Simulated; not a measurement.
Theory: DFT PBE, scalar-relativistic, plane waves, PAW. Settings: cutoff 420 eV, Γ-centred meshes spaced at most about 0.3 Å⁻¹, and about 0.25 Å⁻¹ or finer for metals (2π included), Gaussian smearing. No spin polarisation.

Each guess is relaxed in cell and atoms at zero pressure, on a coarse mesh first where it starts far from rest and then on a converged one. The steps can't lower the symmetry of the start, but it can rise. Energies are static (0 K, no zero-point motion).

Two unrelaxed guesses for Ga₂P₃:

A.

```
Ga P
1.0
     3.04552    1.75833    5.55961
    -3.04552    1.75833    5.55961
     0.00000   -3.51667    5.55961
Ga P
4 6
Direct
  0.83981 0.83981 0.83981
  0.66019 0.66019 0.66019
  0.33981 0.33981 0.33981
  0.16019 0.16019 0.16019
  0.25000 0.92777 0.57223
  0.57223 0.25000 0.92777
  0.92777 0.57223 0.25000
  0.07223 0.42777 0.75000
  0.42777 0.75000 0.07223
  0.75000 0.07223 0.42777
```

B.

```
Ga P
1.0
     4.62216    0.00000    0.00000
     0.00000    4.62216    0.00000
     0.00000    0.00000    4.62216
Ga P
2 3
Direct
  0.00000 0.00000 0.00000
  0.50000 0.50000 0.50000
  0.00000 0.50000 0.50000
  0.50000 0.00000 0.50000
  0.50000 0.50000 0.00000
```

Problem. Which guess leads to the lower structure, and by how much?

Solution. A ends lower, by 0.65 eV/atom. A: R-3c at 17.9 Å³/atom → R-3c at 21.0 Å³/atom; B: Pm-3m at 19.7 Å³/atom → Pm-3m at 21.5 Å³/atom. Counting P atoms around Ga (those within 1.25 times the shortest such distance or 1.15 times the sum of covalent radii, 1.27 where that leaves under three; the shortest distance is added where it exceeds 1.18 times the sum of covalent radii; a slash parts the counts of unlike sites), the end of A has Ga 6 from 2.7 Å and the end of B has Ga 6/12 from 3.4 Å. The end of A holds P–P units of three or more atoms (shortest 2.25 Å); in the end of B the shortest P–P distance is 3.36 Å. End of A. Conventional cell: a = 5.278 Å, c = 26.050 Å. Ga has 6 P at 2.74–2.82 Å and 3 Ga at 3.12 Å; P is surrounded by 2 P at 2.25 Å and 4 Ga at 2.74–2.82 Å. End of B. Conventional cell: a = 4.754 Å. Around Ga on its first site lie 12 P at 3.36 Å (long against the sum of covalent radii); Ga on its second site has 6 P at 2.38 Å; around P lie 2 Ga at 2.38 Å, 4 Ga at 3.36 Å and 8 P at 3.36 Å.

Ends held by symmetry can be saddle points. Neither end is the lowest form computed: that has the tetradymite type, space group R-3m (No. 166) and lies 218 meV/atom below the better end. Even the lowest of the cells shown lies +0.20 eV/atom against the elements. In Pm-3m an odd number of electrons in the primitive cell allows no gap without spin; a larger cell or a magnetic state could open one. Some structure types and database cells were kept out of the candidates from the start, so a known form may be missing.
